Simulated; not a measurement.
The elements of this relaxed trial crystal are hidden behind letters.

```
lattice vectors (Å)
   0.0000    4.6851    4.6851
   4.6851    0.0000    4.6851
   4.6851    4.6851    0.0000
fractional positions
X 0.0000 0.0000 0.0000
X 0.2500 0.2500 0.2500
Z 0.6250 0.6250 0.6250
Z 0.1250 0.6250 0.6250
Z 0.6250 0.1250 0.6250
Z 0.6250 0.6250 0.1250
```

These are results of an electronic-structure code, DFT PBE, scalar-relativistic, plane waves, PAW, not measurements. Plane waves to 420 eV, an 8×8×8 mesh through Γ for the 6-atom cell and 0.10 eV Gaussian smearing; no spin polarisation.

| Item | Value |
| --- | --- |
| Space group | Fd-3m (No. 227) |
| Conventional cell | a = 9.370 Å |
| Volume per atom | 34.28 Å³ |
| Density | 9.99 g/cm³ |
| Energy over the elements | +0.06 eV/atom |
| Gap on the 8×8×8 mesh of the 6-atom cell | 0 eV (a metal) |

Energies are uncorrected and count from the elements' standard states at the same level.

**Question.** X is a p-block element of period 6 and Z is a p-block element of period 6. Which elements are they?

**Answer.** X = Tl, Z = Pb, so the formula is TlPb2, here in the cubic Laves (C15) type. Density times volume gives a mean mass of 9.99 × 34.28/1.6605 = 206.2 u per atom, and this set has 206.3 u. Tl has 12 Pb at 3.88 Å and 4 Tl at 4.06 Å; around Pb lie 6 Pb at 3.31 Å and 6 Tl at 3.88 Å. Other sets within the hints have nearly the same mass, so mass alone doesn't settle it; this one was computed.

These runs have no spin–orbit coupling, which can matter for Pb and Tl. Symmetry constrained the relaxation, so the result can be a saddle point. Another cell of TlPb2 relaxed alike, in R-3m, lies 58 meV/atom lower, so this cell isn't the stable form at this level.

Wall times, where recorded: PBE single point (6 atoms), 3.5 s; PBE cell relaxation (3 runs, 3 to 6 atoms), 28 s to 3.8 min each. They ran on one thread of Arm Neoverse V2. Launch command: `dft run input.yaml --threads 1 --pin off --max-ram 2560MiB --backend cpu --events-out ev --progress --plain --runs-dir out`. The times give a sense of scale, and aren't a controlled comparison. The hosts were shared, and the program was a development build.
